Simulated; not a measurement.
ZnBr2 (CdCl2 type), relaxed with r2SCAN+rVV10, was run under altered settings. All numbers are computed, without spin polarisation but where a row says otherwise.

```yaml
crystal:
  lattice:
    - [1.86494, 1.07672, 6.21496]
    - [-1.86494, 1.07672, 6.21496]
    - [0.00000, -2.15345, 6.21496]
  atoms:
    - { symbol: Zn, position: [0.00000, 0.00000, 0.00000] }
    - { symbol: Br, position: [0.25424, 0.25424, 0.25424] }
    - { symbol: Br, position: [0.74576, 0.74576, 0.74576] }
```

The base run's other keys:
```yaml
kpoints:
  mp_grid: { grid: [4, 4, 4] }
hamiltonian:
  xc: hse06
scf:
  occupations: { method: fixed }
  n_extra_bands: 4
```

It takes 14 iterations with 1455 plane waves at 420 eV and 13 k points, and leaves a mean stress of +1.59 GPa. The gap over this mesh is 4.474 eV. It ran on 4 threads of Arm Neoverse V2, with other jobs on the host.

Outcomes, with energy and stress as changes against the base:
```
                                      setting    outcome  ΔF (meV/atom)  Δ mean stress (GPa)  gap on the mesh (eV)  iterations  wall time
    PBE hybrid, exx coeff 0.15, omega 0.1 1/Å  converged              –                 +0.4                 4.159          14       10 s
     PBE hybrid, exx coeff 1.0, omega 0.3 1/Å  converged              –                 -2.1                 7.689          25       14 s
     PBE hybrid, exx coeff 0.5, omega 0.1 1/Å  converged              –                 -1.1                 6.541          20       12 s
hamiltonian.xc: r2scan50 (cutoff then 500 eV)  converged              –                 -1.4                 7.364          23       19 s
             scf.mixing.preconditioner: resta  converged            0.0                  0.0                 4.474          17       10 s
```
A dash marks a value that wasn't obtained or can't be compared. Stress is positive in compression. The base took 10 s.

- PBE hybrid, exx coeff 0.15, omega 0.1 1/Å. That is 15 % exact exchange, screened with ω = 0.1 1/Å, against HSE06's 25 % screened at 0.208 1/Å. The mean stress moves by +0.4 GPa and the gap on the mesh by -0.315 eV (to 4.159). Totals of different functionals aren't comparable. The program warns that on this mesh the truncation of the exchange isn't bounded, so part of the change can be an error of the mesh.
- PBE hybrid, exx coeff 1.0, omega 0.3 1/Å. That is 100 % exact exchange, screened with ω = 0.3 1/Å, against HSE06's 25 % screened at 0.208 1/Å. The mean stress moves by -2.1 GPa and the gap on the mesh by +3.215 eV (to 7.689). Totals of different functionals aren't comparable.
- PBE hybrid, exx coeff 0.5, omega 0.1 1/Å. That is 50 % exact exchange, screened with ω = 0.1 1/Å, against HSE06's 25 % screened at 0.208 1/Å. The mean stress moves by -1.1 GPa and the gap on the mesh by +2.067 eV (to 6.541). Totals of different functionals aren't comparable. The program warns that on this mesh the truncation of the exchange isn't bounded, so part of the change can be an error of the mesh.
- hamiltonian.xc: r2scan50. The cutoff follows the functional, from 420 to 500 eV. The mean stress moves by -1.4 GPa and the gap on the mesh by +2.890 eV (to 7.364). It's another functional on the same cell, so totals aren't comparable.

Within 1 meV an atom, 0.1 GPa and 0.005 eV of the base stay: scf.mixing.preconditioner: resta.

The runs are scalar-relativistic, without spin-orbit coupling.

The program warns that its thresholds are loose for a hybrid's stress.

The meshes of the hybrids are coarse, so their gaps aren't converged to the digits shown.
